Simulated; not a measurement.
All numbers below come from DFT PBE, scalar-relativistic, plane waves, PAW. All cells share a 420 eV cutoff and Γ-centred k meshes spaced at most about 0.3 Å⁻¹ (2π included). No spin polarisation.

Each guess is relaxed in cell and atoms at zero pressure, on a coarse mesh first where it starts far from rest and then on a converged one. The steps can't lower the symmetry of the start, but it can rise. Energies are static (0 K, no zero-point motion).

Two unrelaxed guesses for ScAlN2:

A.

```yaml
crystal:
  lattice:
    - [3.38069, 0.00000, 0.00000]
    - [0.00000, 3.38069, 0.00000]
    - [0.00000, 0.00000, 4.78102]
  atoms:
    - { symbol: Sc, position: [0.50000, 0.50000, 0.50000] }
    - { symbol: Al, position: [0.00000, 0.00000, 0.00000] }
    - { symbol: N, position: [0.00000, 0.00000, 0.50000] }
    - { symbol: N, position: [0.50000, 0.50000, 0.00000] }
```

B.

```yaml
crystal:
  lattice:
    - [1.69035, 0.97592, 5.52065]
    - [-1.69035, 0.97592, 5.52065]
    - [0.00000, -1.95184, 5.52065]
  atoms:
    - { symbol: Sc, position: [0.00000, 0.00000, 0.00000] }
    - { symbol: Al, position: [0.50000, 0.50000, 0.50000] }
    - { symbol: N, position: [0.25000, 0.25000, 0.25000] }
    - { symbol: N, position: [0.75000, 0.75000, 0.75000] }
```

Problem. Which guess leads to the lower structure, and by how much?

Solution. B ends lower, by 99 meV/atom. A: P4/mmm at 13.7 Å³/atom → P4/mmm at 10.2 Å³/atom; B: R-3m at 13.7 Å³/atom → R-3m at 10.0 Å³/atom. Counting N atoms around Al and Sc (those within 1.25 times the shortest such distance or 1.15 times the sum of covalent radii), the end of A and the end of B both have Sc 6, Al 6. End of A. Conventional cell: a = 3.059 Å, c = 4.346 Å. Around Sc lie 6 N at 2.16–2.17 Å, 4 Sc at 3.06 Å and 8 Al at 3.07 Å; Al is surrounded by 6 N at 2.16–2.17 Å, 4 Al at 3.06 Å and 8 Sc at 3.07 Å; N on its first site has 4 Al at 2.16 Å and 2 Sc at 2.17 Å; 1 more site not described. End of B. Conventional cell: a = 3.055 Å, c = 14.808 Å. Sc has 6 N at 2.21 Å, 6 Al at 3.03 Å and 6 Sc at 3.06 Å; Al is surrounded by 6 N at 2.10 Å and 6 Sc at 3.03 Å; around N lie 3 Al at 2.10 Å and 3 Sc at 2.21 Å.

Ends held by symmetry can be saddle points.
